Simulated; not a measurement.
Theory: DFT PBE, scalar-relativistic, plane waves, PAW. All cells share a 420 eV cutoff and Γ-centred k meshes spaced at most about 0.3 Å⁻¹ (2π included). No spin polarisation.

These are static total energies at zero pressure.

Problem. Which of these relaxed structures of BeCd2Te3 is the lowest in energy?
A.

```cif
data_structure
_symmetry_space_group_name_H-M 'I-4m2'
_symmetry_Int_Tables_number 119
_cell_length_a 4.3942
_cell_length_b 4.3942
_cell_length_c 19.4285
_cell_angle_alpha 90.000
_cell_angle_beta 90.000
_cell_angle_gamma 90.000
_cell_volume 375.15
loop_
_atom_site_label
_atom_site_type_symbol
_atom_site_symmetry_multiplicity
_atom_site_Wyckoff_symbol
_atom_site_fract_x
_atom_site_fract_y
_atom_site_fract_z
_atom_site_occupancy
Be1 Be 2 a 0.00000 0.00000 0.00000 1
Cd1 Cd 4 e 0.50000 0.50000 0.15846 1
Te1 Te 2 c 0.00000 0.50000 0.25000 1
Te2 Te 4 f 0.50000 0.00000 0.43419 1
```

B.

```cif
data_structure
_symmetry_space_group_name_H-M 'P3m1'
_symmetry_Int_Tables_number 156
_cell_length_a 4.4442
_cell_length_b 4.4442
_cell_length_c 11.0695
_cell_angle_alpha 90.000
_cell_angle_beta 90.000
_cell_angle_gamma 120.000
_cell_volume 189.34
loop_
_atom_site_label
_atom_site_type_symbol
_atom_site_symmetry_multiplicity
_atom_site_Wyckoff_symbol
_atom_site_fract_x
_atom_site_fract_y
_atom_site_fract_z
_atom_site_occupancy
Be1 Be 1 a 0.00000 0.00000 0.00196 1
Cd1 Cd 1 b 0.33333 0.66667 0.32433 1
Cd2 Cd 1 c 0.66667 0.33333 0.68338 1
Te1 Te 1 a 0.00000 0.00000 0.22124 1
Te2 Te 1 c 0.66667 0.33333 0.93986 1
Te3 Te 1 b 0.33333 0.66667 0.57923 1
```

C.

```cif
data_structure
_symmetry_space_group_name_H-M 'Cc'
_symmetry_Int_Tables_number 9
_cell_length_a 7.6654
_cell_length_b 13.4327
_cell_length_c 7.6100
_cell_angle_alpha 90.000
_cell_angle_beta 108.516
_cell_angle_gamma 90.000
_cell_volume 743.01
loop_
_atom_site_label
_atom_site_type_symbol
_atom_site_symmetry_multiplicity
_atom_site_Wyckoff_symbol
_atom_site_fract_x
_atom_site_fract_y
_atom_site_fract_z
_atom_site_occupancy
Be1 Be 4 a 0.00220 0.07596 0.00396 1
Cd1 Cd 4 a 0.00331 0.41386 0.00078 1
Cd2 Cd 4 a 0.49765 0.25766 0.00028 1
Te1 Te 4 a 0.39575 0.43424 0.15463 1
Te2 Te 4 a 0.88564 0.22838 0.10772 1
Te3 Te 4 a 0.34046 0.08451 0.10762 1
```

Solution. C. The next of these, A, lies 33 meV/atom higher. Forms: C Cc; A I-4m2; B P3m1. Counting Te atoms around Be and Cd (those within 1.25 times the shortest such distance or 1.15 times the sum of covalent radii; a plus sign parts nearer from farther groups): C has Be 4, Cd 4; A has Be 4, Cd 4; B has Be 1+3, Cd 4. All come from invented guesses. The lowest form computed isn't among them: it has Be and Cd ordered on wurtzite sites, space group Cmc2_1 (No. 36), 30.9 Å³/atom and lies 6 meV/atom below the best shown.

Spin–orbit coupling, which can matter for Te, is left out. Cells relaxed within their symmetry can be saddle points. Some candidate types were left out of the draw beforehand, so a known form may be missing.
